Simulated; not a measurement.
## Dielectric response of KCl (001) films

How well do thin rocksalt KCl (001) films screen a perpendicular field?

Main program and level: unnamed code; plane-wave DFT, PBE, built-in PAW (set soft_1); PAW set soft_1, in the first sound run; inputs show where later runs differ.

This is a report of a sequence of runs, with most program output left out.

### 1. The structure

The cell holds 6 atoms: 3 K and 3 Cl. Cell: a = 4.448 Å, b = 4.448 Å, c = 24.290 Å, α = 90.0°, β = 90.0°, γ = 90.0°. It derives from KCl (rocksalt KCl). Vacuum lies along c.

### 2. Relaxation, 6 atoms, units 3

The structure is relaxed first, because levels and dipoles at a surface follow the positions of the outer atoms.

The input, input.yaml:

```yaml
crystal:
  lattice:
    - [4.44770165, 0.0, 0.0]
    - [0.0, 4.44770165, 0.0]
    - [0.0, 0.0, 24.29]
  atoms:
    - { symbol: K, position: [0.5, 0.5, 0.3705228489] }
    - { symbol: Cl, position: [0.0, 0.0, 0.3705228489] }
    - { symbol: K, position: [0.0, 0.0, 0.5] }
    - { symbol: Cl, position: [0.5, 0.5, 0.5] }
    - { symbol: K, position: [0.5, 0.5, 0.6294771511] }
    - { symbol: Cl, position: [0.0, 0.0, 0.6294771511] }
kpoints:
  mp_grid: { grid: [6, 6, 1] }
hamiltonian:
  xc: pbe
  pseudopotentials: { kind: paw, paw: { folder: soft_1 } }
scf:
  occupations: { method: fixed }
  convergence: { dr2_threshold: 1.0e-09 }
efield:
  axis: 3
  dipole_correction: true
  ramp_position: 0.97
  ramp_width: 0.06
relax:
  f_tol: 0.003
  max_steps: 100
output:
  write_potential: true
  write_density: true
  volumetric_format: npy
```

Started as:

```
dft run input.yaml --threads 4 --pin off --max-ram 8192MiB --backend cpu --events-out ev --progress --plain --runs-dir out
```

It took 8.8 s on 4 threads of Arm Neoverse V2, shared host; peak memory 0.7 GiB; 33 s of CPU time.

Step by step:

| step | energy less that of the first step (eV) | largest force component (eV/Å) |
| --- | --- | --- |
| 1 | 0.0000 | 0.0866 |
| 2 | -0.0042 | 0.0181 |
| 3 | -0.0048 | 0.0031 |
| 4 | -0.0049 | 0.0001 |

The run keeps the 8 symmetry operations that it works with, so distortions that break them were not tested.

The atoms that moved most (Å):

| atom | dx | dy | dz | length |
| --- | --- | --- | --- | --- |
| Cl6 | 0.000 | 0.000 | 0.063 | 0.063 |
| Cl2 | 0.000 | 0.000 | -0.063 | 0.063 |
| K1 | 0.000 | 0.000 | -0.021 | 0.021 |
| K5 | 0.000 | 0.000 | 0.021 | 0.021 |

Final coordinates:

```xyz
6
Lattice="4.4477 0.0000 0.0000 0.0000 4.4477 0.0000 0.0000 0.0000 24.2900" Properties=species:S:1:pos:R:3
K     2.2239    2.2239    8.9793
Cl    0.0000    0.0000    8.9369
K     0.0000    0.0000   12.1450
Cl    2.2239    2.2239   12.1450
K     2.2239    2.2239   15.3107
Cl    0.0000    0.0000   15.3531
```

This step gave:

| Item | Value |
| --- | --- |
| gap on the k-mesh | 4.953 eV |
| dipole along the normal | -2.30e-6 e·Å |
| ionisation energy, upper face | 6.212 eV |
| electron affinity, upper face | 1.259 eV |

Running mean over 3.145 Å of the planar mean; the ramp of the sawtooth is left out. Electron's electrostatic potential energy less the highest filled level against z:

| z (Å) | electron's electrostatic potential energy less the highest filled level (eV) |
| --- | --- |
| 3.0 | 6.21 |
| 3.5 | 6.21 |
| 4.0 | 6.21 |
| 4.5 | 6.21 |
| 5.0 | 6.21 |
| 5.5 | 6.20 |
| 6.0 | 6.16 |
| 6.5 | 5.98 |
| 7.0 | 5.11 |
| 7.5 | 3.45 |
| 8.0 | 2.06 |
| 8.5 | 1.61 |
| 9.0 | 1.53 |
| 9.5 | 1.52 |
| 10.0 | 1.59 |
| 10.5 | 1.64 |
| 11.0 | 1.59 |
| 11.5 | 1.51 |
| 12.0 | 1.49 |
| 12.5 | 1.49 |
| 13.0 | 1.54 |
| 13.5 | 1.62 |
| 14.0 | 1.63 |
| 14.5 | 1.55 |
| 15.0 | 1.52 |
| 15.5 | 1.54 |
| 16.0 | 1.72 |
| 16.5 | 2.54 |
| 17.0 | 4.19 |
| 17.5 | 5.60 |
| 18.0 | 6.09 |
| 18.5 | 6.18 |
| 19.0 | 6.21 |
| 19.5 | 6.21 |
| 20.0 | 6.21 |
| 20.5 | 6.21 |
| 21.0 | 6.21 |

The relaxation took 4 steps and lowered the energy by 0.0049 eV; the largest force on the free atoms ends at 1.1e-4 eV/Å.

The gap is 4.95 eV, with the valence edge 6.21 eV and the conduction edge 1.26 eV under the upper vacuum level.

### 3. Single point on the relaxed film, 6 atoms, units 3

The film was relaxed beforehand; a single point on the relaxed positions gives its levels and potential.

input.yaml, the sections that differ from step 2:

```yaml
crystal:
  lattice:
    - [4.44770165, 0.0, 0.0]
    - [0.0, 4.44770165, 0.0]
    - [0.0, 0.0, 24.29]
  atoms:
    - { symbol: K, position: [0.5, 0.5, 0.3696692737] }
    - { symbol: Cl, position: [0.0, 0.0, 0.3679264753] }
    - { symbol: K, position: [0.0, 0.0, 0.4999999858] }
    - { symbol: Cl, position: [0.5, 0.5, 0.5000000194] }
    - { symbol: K, position: [0.5, 0.5, 0.6303307068] }
    - { symbol: Cl, position: [0.0, 0.0, 0.6320735391] }
output:
  eigenvalues: true
  write_potential: true
  write_density: true
  volumetric_format: npy
# kpoints, hamiltonian, scf, efield: as in step 2
# relax: removed
```

The job ended after 3.7 s (4 threads; peak memory 0.7 GiB; 14 s of CPU time).

Numbers from this step:

- gap on the k-mesh: 4.954 eV
- dipole along the normal: -8.53e-7 e·Å

Running mean over 3.145 Å of the planar mean; the ramp of the sawtooth is left out. The electron's electrostatic potential energy less the highest filled level by z:

(Unchanged from step 2.)

The gap is 4.95 eV, with the valence edge 6.21 eV and the conduction edge 1.26 eV under the upper vacuum level.

### 4. Atoms held, 6 atoms, units 3, field 0.05 V/Å

A sawtooth potential applies the field, turning back in the middle of the vacuum. With the dipole correction the typed value is the field outside the slab. The induced dipole is small, so the SCF threshold is tight.

Edit input.yaml of step 3 so:

```diff
@@ -19,3 +19,3 @@
   occupations: { method: fixed }
-  convergence: { dr2_threshold: 1.0e-09 }
+  convergence: { dr2_threshold: 1.0e-10 }
 efield:
@@ -25,4 +25,4 @@
   ramp_width: 0.06
+  amplitude: 0.05
 output:
-  eigenvalues: true
   write_potential: true
```

Wall time 3.9 s (4 threads); peak memory 0.68 GiB; 15 s of CPU time.

This step gave:

* gap on the k-mesh: 4.867 eV
* dipole along the normal: 0.03061 e·Å

The dipole is 0.0306 e·Å, and the gap on the mesh 4.867 eV.

### 5. Single point, 6 atoms, units 3, field -0.05 V/Å

Edit input.yaml of step 4 so:

```diff
@@ -25,3 +25,3 @@
   ramp_width: 0.06
-  amplitude: 0.05
+  amplitude: -0.05
 output:
```

The job ended after 3.9 s (4 threads; peak memory 0.68 GiB).

The dipole is -0.0306 e·Å, and the gap on the mesh 4.867 eV.

### 6. Response with the atoms held, 6 atoms, units 3

This step: plane-wave DFT, PBE, built-in PAW (set soft_1); response to a field along the normal, atoms held; PAW set soft_1.

The two fields give this film's response with the atoms held: the electronic part.

This step gave:

| Quantity | Value |
| --- | --- |
| equivalent conductor thickness p/(ε₀AE) | 5.601 Å |
| distance between the outer atoms | 6.416 Å |
| thickness | 9.435 Å |

Local field over the applied field, running mean. From the potentials at -0.05 and 0.05 V/Å; running mean over 3.145 Å, taken twice. Local field over applied field against z:

| z (Å) | local field over applied field |
| --- | --- |
| 4.5 | 0.992 |
| 5.0 | 0.979 |
| 5.5 | 0.951 |
| 6.0 | 0.905 |
| 6.5 | 0.839 |
| 7.0 | 0.760 |
| 7.5 | 0.674 |
| 8.0 | 0.593 |
| 8.5 | 0.524 |
| 9.0 | 0.474 |
| 9.5 | 0.444 |
| 10.0 | 0.432 |
| 10.5 | 0.428 |
| 11.0 | 0.429 |
| 11.5 | 0.430 |
| 12.0 | 0.430 |
| 12.5 | 0.430 |
| 13.0 | 0.429 |
| 13.5 | 0.429 |
| 14.0 | 0.429 |
| 14.5 | 0.435 |
| 15.0 | 0.454 |
| 15.5 | 0.493 |
| 16.0 | 0.551 |
| 16.5 | 0.626 |
| 17.0 | 0.710 |
| 17.5 | 0.794 |
| 18.0 | 0.869 |
| 18.5 | 0.927 |
| 19.0 | 0.965 |
| 19.5 | 0.985 |
| 20.0 | 0.994 |

Electrons, planar mean, per unit field. Table of induced electron density by z:

| z (Å) | induced electron density (e/Å³ per V/Å) |
| --- | --- |
| 4.5 | 5.6e-6 |
| 5.0 | 1.7e-5 |
| 5.5 | 5.2e-5 |
| 6.0 | 1.5e-4 |
| 6.5 | 4.0e-4 |
| 7.0 | 9.7e-4 |
| 7.5 | 0.00212 |
| 8.0 | 0.00332 |
| 8.5 | 0.00192 |
| 9.0 | -6.9e-6 |
| 9.5 | -0.00246 |
| 10.0 | -0.00266 |
| 10.5 | -3.2e-4 |
| 11.0 | 0.00214 |
| 11.5 | 0.00290 |
| 12.0 | 3.9e-4 |
| 12.5 | -0.00141 |
| 13.0 | -0.00305 |
| 13.5 | -0.00115 |
| 14.0 | 0.00137 |
| 14.5 | 0.00313 |
| 15.0 | 0.00120 |
| 15.5 | -5.2e-4 |
| 16.0 | -0.00295 |
| 16.5 | -0.00294 |
| 17.0 | -0.00156 |
| 17.5 | -6.8e-4 |
| 18.0 | -2.7e-4 |
| 18.5 | -9.7e-5 |
| 19.0 | -3.3e-5 |
| 19.5 | -1.1e-5 |
| 20.0 | -3.4e-6 |

By hand: between -0.05 and 0.05 V/Å the dipole changes by 0.06123 e·Å, a slope of 0.6123 e·Å²/V. A perfect conductor of thickness t has p = ε₀AEt, so t = 180.95 × 0.6123 / 19.782 = 5.60 Å (e/ε₀ = 180.95 V·Å, A in Å²).

The induced dipole is that of a conductor 5.60 Å thick.

### 7. Field on, atoms free, 6 atoms, field 0.05 V/Å

This step: plane-wave DFT, PBE, built-in PAW (set soft_1); PAW set soft_1.

Now the atoms may follow the field. A weak field makes forces of meV/Å to tens of meV/Å, so the force tolerance is set well below the usual one.

Edit input.yaml of step 5 so:

```diff
@@ -25,3 +25,6 @@
   ramp_width: 0.06
-  amplitude: -0.05
+  amplitude: 0.05
+relax:
+  f_tol: 0.0006
+  max_steps: 70
 output:
```

The job ended after 9 s (4 threads; peak memory 0.67 GiB; 34 s of CPU time).

Step by step:

| step | energy less that of the first step (eV) | largest force component (eV/Å) |
| --- | --- | --- |
| 1 | 0.0000 | 0.0243 |
| 2 | -0.0004 | 0.0090 |
| 3 | -0.0005 | 0.0009 |
| 4 | -0.0005 | 0.0002 |

The run keeps the 8 symmetry operations that it works with, so distortions that break them were not tested.

The relaxed structure:

```xyz
6
Lattice="4.4477 0.0000 0.0000 0.0000 4.4477 0.0000 0.0000 0.0000 24.2900" Properties=species:S:1:pos:R:3
K     2.2239    2.2239    8.9871
Cl    0.0000    0.0000    8.9277
K     0.0000    0.0000   12.1481
Cl    2.2239    2.2239   12.1431
K     2.2239    2.2239   15.3194
Cl    0.0000    0.0000   15.3446
```

Numbers from this step:

- gap on the k-mesh: 4.937 eV
- dipole along the normal: 0.04937 e·Å

The relaxation took 4 steps and lowered the energy by 4.7e-4 eV; the largest force on the free atoms ends at 1.8e-4 eV/Å.

The dipole is 0.0494 e·Å, and the gap on the mesh 4.937 eV.

### 8. Field on, atoms free, 6 atoms, field -0.05 V/Å

The opposite sign, again from the field-free geometry; the difference of the two cancels what relaxes without a field.

Edit input.yaml of step 7 so:

```diff
@@ -25,3 +25,3 @@
   ramp_width: 0.06
-  amplitude: 0.05
+  amplitude: -0.05
 relax:
```

It took 8.9 s on 4 threads; peak memory 0.67 GiB; 34 s of CPU time.

Step by step:

| step | energy less that of the first step (eV) | largest force component (eV/Å) |
| --- | --- | --- |
| 1 | 0.0000 | 0.0243 |
| 2 | -0.0004 | 0.0090 |
| 3 | -0.0005 | 0.0009 |
| 4 | -0.0005 | 0.0002 |

Forces are held to the 8 operations that the run works with; a distortion that breaks them can't arise in this run.

The relaxed structure:

```xyz
6
Lattice="4.4477 0.0000 0.0000 0.0000 4.4477 0.0000 0.0000 0.0000 24.2900" Properties=species:S:1:pos:R:3
K     2.2239    2.2239    8.9706
Cl    0.0000    0.0000    8.9454
K     0.0000    0.0000   12.1419
Cl    2.2239    2.2239   12.1469
K     2.2239    2.2239   15.3029
Cl    0.0000    0.0000   15.3623
```

The relaxation took 4 steps and lowered the energy by 4.7e-4 eV; the largest force on the free atoms ends at 1.8e-4 eV/Å.

The dipole is -0.0494 e·Å, and the gap on the mesh 4.937 eV.

### 9. Response with the atoms relaxed, 6 atoms, units 3

This step: plane-wave DFT, PBE, built-in PAW (set soft_1); response to a field along the normal, atoms relaxed; PAW set soft_1.

The two relaxed runs give the static response.

This step gave:

```
equivalent conductor thickness p/(ε₀AE) : 9.032 Å
distance between the outer atoms        : 6.417 Å
```

Local field over the applied field, running mean. From the potentials at -0.05 and 0.05 V/Å; running mean over 3.145 Å, taken twice. The local field over applied field by z:

z (Å), local field over applied field and a bar:
```
      4.5      0.987 ##############################
      5.0      0.958 #############################
      5.5      0.900 ###########################
      6.0      0.824 #########################
      6.5      0.719 #####################
      7.0      0.578 #################
      7.5      0.425 ############
      8.0      0.288 #######
      8.5      0.203 ####
      9.0      0.129 ##
      9.5      0.079 
     10.0      0.077 
     10.5      0.118 ##
     11.0      0.164 ###
     11.5      0.179 ####
     12.0      0.173 ###
     12.5      0.174 ###
     13.0      0.179 ####
     13.5      0.146 ###
     14.0      0.099 #
     14.5      0.068 
     15.0      0.097 #
     15.5      0.158 ###
     16.0      0.235 #####
     16.5      0.341 #########
     17.0      0.489 ##############
     17.5      0.641 ###################
     18.0      0.766 #######################
     18.5      0.860 ##########################
     19.0      0.925 ############################
     19.5      0.974 #############################
     20.0      0.992 ##############################
```

The induced dipole is that of a conductor 9.03 Å thick.

### 10. Relaxation, 10 atoms, units 5

This step: plane-wave DFT, PBE, built-in PAW (set soft_1); PAW set soft_1.

System of this step: KCl (001), 5 units. The cell holds 10 atoms: 5 K and 5 Cl. Its edges and angles: a = 4.448 Å, b = 4.448 Å, c = 30.580 Å, α = 90.0°, β = 90.0°, γ = 90.0°. It derives from KCl (rocksalt KCl). Vacuum lies along c.

The next thickness, treated alike, so that differences show the interior and the faces cancel.

The input, input.yaml:

```yaml
crystal:
  lattice:
    - [4.44770165, 0.0, 0.0]
    - [0.0, 4.44770165, 0.0]
    - [0.0, 0.0, 30.58]
  atoms:
    - { symbol: K, position: [0.5, 0.5, 0.2943100065] }
    - { symbol: Cl, position: [0.0, 0.0, 0.2943100065] }
    - { symbol: K, position: [0.0, 0.0, 0.3971550033] }
    - { symbol: Cl, position: [0.5, 0.5, 0.3971550033] }
    - { symbol: K, position: [0.5, 0.5, 0.5] }
    - { symbol: Cl, position: [0.0, 0.0, 0.5] }
    - { symbol: K, position: [0.0, 0.0, 0.6028449967] }
    - { symbol: Cl, position: [0.5, 0.5, 0.6028449967] }
    - { symbol: K, position: [0.5, 0.5, 0.7056899935] }
    - { symbol: Cl, position: [0.0, 0.0, 0.7056899935] }
kpoints:
  mp_grid: { grid: [6, 6, 1] }
hamiltonian:
  xc: pbe
  pseudopotentials: { kind: paw, paw: { folder: soft_1 } }
scf:
  occupations: { method: fixed }
  convergence: { dr2_threshold: 1.0e-09 }
efield:
  axis: 3
  dipole_correction: true
  ramp_position: 0.97
  ramp_width: 0.06
relax:
  f_tol: 0.003
  max_steps: 100
output:
  write_potential: true
  write_density: true
  volumetric_format: npy
```

Wall time 22 s (4 threads); peak memory 0.97 GiB.

The steps of the relaxation:

| step | energy less that of the first step (eV) | largest force component (eV/Å) |
| --- | --- | --- |
| 1 | 0.0000 | 0.0850 |
| 2 | -0.0087 | 0.0177 |
| 3 | -0.0108 | 0.0027 |
| 4 | -0.0108 | 0.0011 |

The run keeps the 8 symmetry operations that it works with, so distortions that break them were not tested.

The atoms that moved most (Å):

| atom | dx | dy | dz | length |
| --- | --- | --- | --- | --- |
| Cl10 | 0.000 | 0.000 | 0.127 | 0.127 |
| Cl2 | 0.000 | 0.000 | -0.127 | 0.127 |
| K1 | 0.000 | 0.000 | -0.081 | 0.081 |
| K9 | 0.000 | 0.000 | 0.081 | 0.081 |
| K3 | 0.000 | 0.000 | -0.070 | 0.070 |
| K7 | 0.000 | 0.000 | 0.070 | 0.070 |
| Cl8 | 0.000 | 0.000 | 0.059 | 0.059 |
| Cl4 | 0.000 | 0.000 | -0.059 | 0.059 |

The relaxation took 4 steps and lowered the energy by 0.011 eV; the largest force on the free atoms ends at 0.0011 eV/Å.

The gap is 4.99 eV, with the valence edge 6.23 eV and the conduction edge 1.24 eV under the upper vacuum level.

### 11. Single point on the relaxed film, 10 atoms, units 5

input.yaml, the sections that differ from step 10:

```yaml
crystal:
  lattice:
    - [4.44770165, 0.0, 0.0]
    - [0.0, 4.44770165, 0.0]
    - [0.0, 0.0, 30.58]
  atoms:
    - { symbol: K, position: [0.5, 0.5, 0.2916527107] }
    - { symbol: Cl, position: [0.0, 0.0, 0.2901605168] }
    - { symbol: K, position: [0.0, 0.0, 0.3948749299] }
    - { symbol: Cl, position: [0.5, 0.5, 0.3952280768] }
    - { symbol: K, position: [0.5, 0.5, 0.4999999976] }
    - { symbol: Cl, position: [0.0, 0.0, 0.5000000002] }
    - { symbol: K, position: [0.0, 0.0, 0.6051250639] }
    - { symbol: Cl, position: [0.5, 0.5, 0.6047719285] }
    - { symbol: K, position: [0.5, 0.5, 0.7083472859] }
    - { symbol: Cl, position: [0.0, 0.0, 0.7098394896] }
output:
  eigenvalues: true
  write_potential: true
  write_density: true
  volumetric_format: npy
  elf: true
# kpoints, hamiltonian, scf, efield: as in step 10
# relax: removed
```

Wall time 9 s (4 threads); peak memory 1 GiB.

The gap is 4.99 eV, with the valence edge 6.23 eV and the conduction edge 1.24 eV under the upper vacuum level.

### 12. Atoms held, 10 atoms, units 5, field 0.05 V/Å

Edit input.yaml of step 11 so:

```diff
@@ -23,3 +23,3 @@
   occupations: { method: fixed }
-  convergence: { dr2_threshold: 1.0e-09 }
+  convergence: { dr2_threshold: 1.0e-10 }
 efield:
@@ -29,4 +29,4 @@
   ramp_width: 0.06
+  amplitude: 0.05
 output:
-  eigenvalues: true
   write_potential: true
@@ -34,2 +34 @@
   volumetric_format: npy
-  elf: true
```

The job ended after 8.9 s (4 threads; peak memory 0.98 GiB).

The dipole is 0.0504 e·Å, and the gap on the mesh 4.760 eV.

### 13. Atoms held, 10 atoms, units 5, field -0.05 V/Å

Edit input.yaml of step 12 so:

```diff
@@ -29,3 +29,3 @@
   ramp_width: 0.06
-  amplitude: 0.05
+  amplitude: -0.05
 output:
```

The job ended after 8.9 s (4 threads; peak memory 1 GiB; 34 s of CPU time).

The dipole is -0.0504 e·Å, and the gap on the mesh 4.760 eV.

### 14. Response with the atoms held, 10 atoms, units 5

This step: plane-wave DFT, PBE, built-in PAW (set soft_1); response to a field along the normal, atoms held; PAW set soft_1.

Local field over the applied field, running mean. From the potentials at -0.05 and 0.05 V/Å; running mean over 3.145 Å, taken twice. Table of local field over applied field by z:

| z (Å) | local field over applied field |
| --- | --- |
| 4 | 0.988 |
| 5 | 0.976 |
| 6 | 0.898 |
| 7 | 0.749 |
| 8 | 0.584 |
| 9 | 0.469 |
| 10 | 0.431 |
| 11 | 0.429 |
| 12 | 0.432 |
| 13 | 0.435 |
| 14 | 0.436 |
| 15 | 0.435 |
| 16 | 0.435 |
| 17 | 0.436 |
| 18 | 0.434 |
| 19 | 0.431 |
| 20 | 0.428 |
| 21 | 0.439 |
| 22 | 0.508 |
| 23 | 0.651 |
| 24 | 0.818 |
| 25 | 0.940 |
| 26 | 0.989 |

The induced dipole is that of a conductor 9.22 Å thick.

### 15. Relaxing in the field, 10 atoms, units 5, field 0.05 V/Å

This step: plane-wave DFT, PBE, built-in PAW (set soft_1); PAW set soft_1.

The same pair of relaxations in the field for this thickness.

Edit input.yaml of step 13 so:

```diff
@@ -29,3 +29,6 @@
   ramp_width: 0.06
-  amplitude: -0.05
+  amplitude: 0.05
+relax:
+  f_tol: 0.0006
+  max_steps: 70
 output:
```

It took 20 s on 4 threads; peak memory 0.95 GiB; 78 s of CPU time.

Relaxation path:

| step | energy less that of the first step (eV) | largest force component (eV/Å) |
| --- | --- | --- |
| 1 | 0.0000 | 0.0254 |
| 2 | -0.0007 | 0.0064 |
| 3 | -0.0007 | 0.0007 |
| 4 | -0.0007 | 0.0001 |

Forces are held to the 8 operations that the run works with; a distortion that breaks them can't arise in this run.

The relaxed structure:

```xyz
10
Lattice="4.4477 0.0000 0.0000 0.0000 4.4477 0.0000 0.0000 0.0000 30.5800" Properties=species:S:1:pos:R:3
K     2.2239    2.2239    8.9259
Cl    0.0000    0.0000    8.8640
K     0.0000    0.0000   12.0791
Cl    2.2239    2.2239   12.0822
K     2.2239    2.2239   15.2957
Cl    0.0000    0.0000   15.2845
K     0.0000    0.0000   18.5087
Cl    2.2239    2.2239   18.4913
K     2.2239    2.2239   21.6695
Cl    0.0000    0.0000   21.6990
```

The relaxation took 4 steps and lowered the energy by 7.0e-4 eV; the largest force on the free atoms ends at 1.2e-4 eV/Å.

The dipole is 0.0783 e·Å, and the gap on the mesh 4.926 eV.

[end of part 1 of 3]

[Logs are printed without paths, hosts, clocks, repeated set-up lines and the standing remarks that a program may print on its own settings, such as how far it seeks lower states.]

[Hosts, paths, dates, database ids (printed as entryN), source tags and the programs' standing remarks are cut or masked in the printed files.]

[Maps of the electrostatic potential energy from the program leave out the sawtooth potential of an applied field or a dipole correction, so their vacuum need not be flat; planar profiles and work functions include it.]
